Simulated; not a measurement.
Cd5O2: a bulk modulus from differences

It was reached by relaxing an invented guess, and it needn't be the stable form of this composition.

All numbers below come from an electronic-structure code, DFT PBE, scalar-relativistic, plane waves, PAW. Settings of the last relaxation (7-atom cell): 420 eV, 12×12×4 k points, Gaussian smearing of 0.10 eV, no spin polarisation.

```yaml
crystal:
  lattice:
    - [3.35748, 0.00000, 0.00000]
    - [-1.67874, 2.90766, 0.00000]
    - [0.00000, 0.00000, 12.75651]
  atoms:
    - { symbol: Cd, position: [0.00000, 0.00000, 0.00000] }
    - { symbol: Cd, position: [0.33333, 0.66667, 0.21985] }
    - { symbol: Cd, position: [0.66667, 0.33333, 0.78015] }
    - { symbol: Cd, position: [0.66667, 0.33333, 0.40707] }
    - { symbol: Cd, position: [0.33333, 0.66667, 0.59293] }
    - { symbol: O, position: [0.33333, 0.66667, 0.89096] }
    - { symbol: O, position: [0.66667, 0.33333, 0.10904] }
```

The cell was set to several volumes, with shape and atoms relaxed at each where symmetry leaves them free. Pressure is positive in compression, and energies count from the lowest row. No row has a gap on its mesh.

```tsv
row	V (Å³/atom)	P (GPa)	ΔE (meV/atom)
1	15.656	11.72	68.5
2	16.189	7.93	36.0
3	16.723	?	?
4	17.257	2.16	3.5
5	17.791	0.00	0.0
6	18.324	-1.79	3.1
7	18.858	-3.28	11.6
8	19.570	-4.80	29.9
```

Question: Find B = −V·ΔP/ΔV from rows 4 and 6 and from rows 1 and 2, and from the two its slope B′ and its value B0 at zero pressure.

Answer: Rows 4 and 6 give −(17.257 + 18.324)/2 × (-1.79 − (2.16))/(18.324 − 17.257) = 65.9 GPa at a mean pressure of 0.19 GPa. Rows 1 and 2 give −(15.656 + 16.189)/2 × (7.93 − (11.72))/(16.189 − 15.656) = 113.2 GPa at a mean pressure of 9.82 GPa. So B′ = (113.2 − 65.9)/(9.82 − (0.19)) = 4.91 and B0 = 65.9 − 4.91 × (0.19) = 65.0 GPa. A third-order Birch–Murnaghan fit to all the energies gives B0 = 65.7 GPa and B′ = 5.2.

Question: Estimate the pressure and energy of row 3.

Answer: From row 5, V0 = 17.791 × (1 + (0.00)/65.0) = 17.791 Å³/atom. Murnaghan's form P = (B0/B′)·[(V0/V)^B′ − 1] gives (65.0/4.91) × [(17.791/16.723)^4.91 − 1] = 4.70 GPa; the computed pressure is 4.78 GPa, so the estimate is off by -0.08 GPa. The work of compression from row 4, with the mean of the two pressures, gives ΔE = 3.5 + (4.70 + 2.16)/2 × (17.257 − 16.723)/160.2 × 1000 = 14.9 meV/atom (1 eV/Å³ = 160.2 GPa); the computed value is 14.9 meV/atom.

All volumes keep the k mesh of the relaxed cell. A later test with randomly moved atoms came back to the same energy, though modes that don't fit the test's cell weren't probed.

Wall time of the runs with 7 atoms in the input, where recorded: PBE fixed-volume relaxation (7 runs), 48 to 72 s each; PBE cell relaxation (2 runs), 34 to 72 s each. They ran on one thread of Intel Xeon 6975P-C (Granite Rapids). Launch command: `dft run input.yaml --threads 1 --pin off --max-ram 2560MiB --backend cpu --events-out ev --progress --plain --runs-dir out`. This isn't a like-for-like benchmark. The hosts were shared with other jobs. The program was a development build.
